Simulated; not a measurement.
BP: sound and stiffness along [100], [110] and [111]

Theory: DFT PBE0, scalar-relativistic, plane waves, PAW. Plane waves to 420 eV; Γ-centred k mesh 6×6×6; fixed occupations. No spin polarisation.

The cell is fixed (symmetry leaves no force on the atoms) and stands under -0.2 GPa:
```yaml
crystal:
  lattice:
    - [0.00000, 2.26270, 2.26270]
    - [2.26270, 0.00000, 2.26270]
    - [2.26270, 2.26270, 0.00000]
  atoms:
    - { symbol: B, position: [0.00000, 0.00000, 0.00000] }
    - { symbol: P, position: [0.25000, 0.25000, 0.25000] }
```

The cell is the ideal cubic zincblende prototype.

With ions relaxed, on the cubic axes: C11 = 366.2, C12 = 79.1, C44 = 199.3 GPa. The density is 2.995 g/cm³.

Question: Is the crystal stable against strain, and how anisotropic is it?

Answer: Born's conditions hold: C11 + 2C12 = 524.5, C11 − C12 = 287.1 and C44 = 199.3 GPa are all positive. B = (C11 + 2C12)/3 = 174.8 GPa. The two shear moduli are C44 and C′ = (C11 − C12)/2 = 143.6 GPa, so Zener's ratio is A = C44/C′ = 1.39: the tetragonal shear C′ is the soft one, as in many fcc and bcc metals and zincblende crystals. The Cauchy pressure C12 − C44 is -120.2 GPa; it would vanish for pair forces between atoms on inversion centres at zero pressure, and a negative value is usual with directional bonding, though many-body forces give one in some ionic oxides too.

Question: Give the sound speeds along the three symmetry directions.

Answer: The Christoffel equation gives ρv² for each branch:
```tsv
direction	branch	ρv²	GPa	v (m/s)
[100]	L	C11	366.2	11059
[100]	T (×2)	C44	199.3	8159
[110]	L	(C11 + C12 + 2C44)/2	422.0	11871
[110]	T, u ∥ [001]	C44	199.3	8159
[110]	T, u ∥ [1-10]	(C11 − C12)/2	143.6	6924
[111]	L	(C11 + 2C12 + 4C44)/3	440.6	12130
[111]	T (×2)	(C11 − C12 + C44)/3	162.2	7359
```

In a piezoelectric crystal some branches stiffen further, which is left out.

Question: How does Young's modulus depend on direction?

Answer: Inverting gives S11 = 2.957, S12 = -0.525, S44 = 5.017 TPa⁻¹. Along a unit vector (l, m, n), 1/E = S11 − 2(S11 − S12 − S44/2)(l²m² + m²n² + n²l²), where the last bracket is 0, 1/4 and 1/3 for [100], [110] and [111]: E = 338, 405 and 433 GPa. With A > 1 the body diagonal is stiffest. For a film on (001), the biaxial modulus is C11 + C12 − 2C12²/C11 = 411 GPa and the normal strain is −2C12/C11 = -0.43 times the in-plane one.

Cost: 2 runs of about 30 core-minutes in all, on AMD EPYC 7571 (shared hosts).